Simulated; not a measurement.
## Relaxing osmium (beta-Sn type)

These are results of DFT, revPBE, plane waves (420 eV) with PAW, scalar-relativistic, not measurements. The PAW files were generated under PBE, with cores re-solved for the functional.

k-point mesh 14×14×9, Fermi-Dirac smearing 0.1 eV, no spin polarisation. Cell and atoms relax.

Starting structure:

```xyz
2
Lattice="-2.3784 2.3784 1.2986 2.3784 -2.3784 1.2986 2.3784 2.3784 -1.2986" Properties=species:S:1:pos:R:3 pbc="T T T"
Os    0.0000    0.0000    0.0000
Os    0.0000    2.3784    0.6493
```

Task: What cell does the relaxation end in?

Result: Cmcm with a = 2.795 Å, b = 8.072 Å, c = 2.755 Å; 15.54 Å³ per atom against 14.69 at the start (5.8 %).

The cell has left the beta-Sn structure type; it ends in Cmcm.

Task: How much energy does the relaxation gain?

Result: 971.0 meV per atom.

The k-point mesh keeps fewer symmetry operations than the starting structure has, so the cell can leave it.

Timing: the revPBE relaxation behind this (2 atoms in its input) took 2.4 min of wall time on 2 threads of Arm Neoverse V2. The host was shared, so the time is rough. The program was a development build.
